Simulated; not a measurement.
# WO2: reading a single point

```
CELL_PARAMETERS angstrom
4.69983 0.00000 0.00000
0.00000 4.69983 0.00000
0.00000 0.00000 3.08944
ATOMIC_POSITIONS crystal
W 0.00000 0.00000 0.00000
W 0.50000 0.50000 0.50000
O 0.30400 0.30400 0.00000
O 0.69600 0.69600 0.00000
O 0.80400 0.19600 0.50000
O 0.19600 0.80400 0.50000
```

Level: PBE, collinear spin; 420 eV; 5×5×8 Γ-centred mesh; fermi-dirac occupations (width 0.0175 eV); the program, fixed geometry.

The state carries no moments; the state need not be the lowest.

Task: What do density and ELF say about some of the short contacts?

Result: W–O at 2.02 Å: least valence density 0.79 e/Å³ and ELF 0.23 there. Both are smooth PAW fields, read partly inside the augmentation spheres.

Task: What happens at the Fermi level?

Result: It is a metal, with about 4.6 states/eV a cell as the mean within 0.25 eV of the Fermi level, mostly W d (85 %) and O p (12 %).

Task: How is the charge shared?

Result: Bader charges in e: W +2.36, O -1.18. In the mean W gives up most and O takes most.

Task: Is it stable against the elements?

Result: -1.63 eV an atom against the elements' usual phases (free molecules for gases, crystals otherwise, with no correction for O₂ or N₂), so it is bound against them; other compounds may still compete. Relaxing would lower it.

Origin: a known structure type with other elements, at an estimated volume, so it need not be a known compound.

Time and hardware: the run behind this (6 atoms in its input) took 90 s on one thread (processor not recorded). The program was a development build.
